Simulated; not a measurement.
Method: DFT PBE, scalar-relativistic, plane waves, PAW. All cells share a 420 eV cutoff and Γ-centred k meshes spaced at most about 0.3 Å⁻¹ (about 0.25 or finer for metals, 2π included). No spin polarisation.

All energies are static (0 K, no zero-point motion).

**Question.** Order these relaxed structures of ZrTa3Ge4 by energy, lowest first, with the energy over the lowest of them.
A.

```
CELL_PARAMETERS angstrom
3.65358 2.10940 3.04907
-3.65358 2.10940 3.04907
0.00000 -4.21879 3.04907
ATOMIC_POSITIONS crystal
Zr 0.64301 0.64301 0.64301
Ta 0.86538 0.13621 0.35269
Ta 0.13621 0.35269 0.86538
Ta 0.35269 0.86538 0.13621
Ge 0.34703 0.34703 0.34703
Ge 0.15429 0.84752 0.65385
Ge 0.84752 0.65385 0.15429
Ge 0.65385 0.15429 0.84752
```

B.

```
CELL_PARAMETERS angstrom
5.11434 0.00000 0.00000
0.00000 4.26766 0.00000
-0.08849 0.00000 6.38849
ATOMIC_POSITIONS crystal
Zr 0.15136 0.00000 0.18225
Ta 0.34732 0.00000 0.68293
Ta 0.65123 0.50000 0.31877
Ta 0.85126 0.50000 0.81607
Ge 0.65774 0.00000 0.04057
Ge 0.34549 0.50000 0.94439
Ge 0.16211 0.50000 0.46448
Ge 0.83348 0.00000 0.55053
```

C.

```
CELL_PARAMETERS angstrom
3.49969 0.00000 0.00000
0.00000 4.15055 0.00000
0.00000 0.00000 9.59300
ATOMIC_POSITIONS crystal
Zr 0.00000 0.00000 0.85957
Ta 0.50000 0.50000 0.63384
Ta 0.50000 0.00000 0.36296
Ta 0.00000 0.50000 0.14126
Ge 0.00000 0.00000 0.58237
Ge 0.00000 0.50000 0.41226
Ge 0.50000 0.00000 0.09297
Ge 0.50000 0.50000 0.91477
```

**Answer.** A (0 meV/atom), B (113 meV/atom), C (141 meV/atom). Forms: A R3; B Pm; C Pmm2. Counting Ge atoms around Ta and Zr (those within 1.25 times the shortest such distance or 1.15 times the sum of covalent radii, 1.27 where that leaves under three): A has Zr 7, Ta 7; B has Zr 7, Ta 7; C has Zr 7, Ta 7. C holds Ge–Ge chains (shortest 2.64 Å) (bonds between like non-metal atoms; other contacts aren't counted). All come from invented guesses.

For metals, differences of a few meV/atom aren't resolved. Spin–orbit coupling, which can matter for Ta, is left out. Cells relaxed within their symmetry can be saddle points. Some structure types and database cells were kept out of the candidates from the start, so a known form may be missing.
